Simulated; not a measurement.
## Piezoelectric tensor of Al₂GaN₃

Method: DFT PBE, scalar-relativistic, plane waves, PAW. Plane waves to 420 eV; Γ-centred k mesh 6×6×6; fixed occupations. No spin polarisation.

Relaxed structure:
```
CELL_PARAMETERS angstrom
5.46850 0.00000 0.00000
-2.73425 4.73586 0.00000
0.00000 0.00000 5.10371
ATOMIC_POSITIONS crystal
Al 0.66880 0.00000 0.99726
Al 0.33120 0.33120 0.99726
Al 0.00000 0.66880 0.99726
Al 0.00000 0.00000 0.49864
Ga 0.66667 0.33333 0.49856
Ga 0.33333 0.66667 0.49856
N 0.67553 0.00000 0.37153
N 0.32447 0.32447 0.37153
N 0.00000 0.67553 0.37153
N 0.00000 0.00000 0.87381
N 0.66667 0.33333 0.88702
N 0.33333 0.66667 0.88702
```

The structure comes from a generated guess, relaxed at this level; another structure or a mixture of phases may lie lower.

(1) Give the relaxed-ion proper piezoelectric stress tensor e_iJ (C/m², Voigt columns xx yy zz yz xz xy).

(2) With the elastic constants (GPa, Voigt order)
```
355.4 122.3  90.1   0.0  -1.4   0.0
122.3 355.4  90.1   0.0   1.4   0.0
 90.2  90.2 364.5   0.0   0.0   0.0
  0.0   0.0   0.0 101.2   0.0   1.4
 -1.4   1.4   0.0   0.0 101.2   0.0
  0.0   0.0   0.0   1.4   0.0 116.6
```
find the strain coefficients d = e·C⁻¹ (pC/N).

## Answers

(1)
```
x   -0.02  0.02  0.00  0.00 -0.29  0.00
y    0.00  0.00  0.00 -0.29  0.00  0.02
z   -0.48 -0.48  1.06  0.00  0.00  0.00
```
Signs follow the orientation of the cell as given.

(2)
```
x   -0.12  0.12  0.00  0.00 -2.88  0.00
y    0.00  0.00  0.00 -2.88  0.00  0.24
z   -1.71 -1.71  3.76  0.00  0.00  0.00
```

Time and hardware: a run of the PBE elastic-constant calculation behind this (12 atoms in its input) took 4.7 min of wall time on 4 threads of Intel Xeon 6975P-C (Granite Rapids), with a peak memory of 0.94 GiB. Launch command: `dft run input.yaml --threads 4 --pin off --max-ram 8192MiB --backend cpu --events-out ev --progress --plain --runs-dir out`. The host was shared with other jobs. The program was a development build.
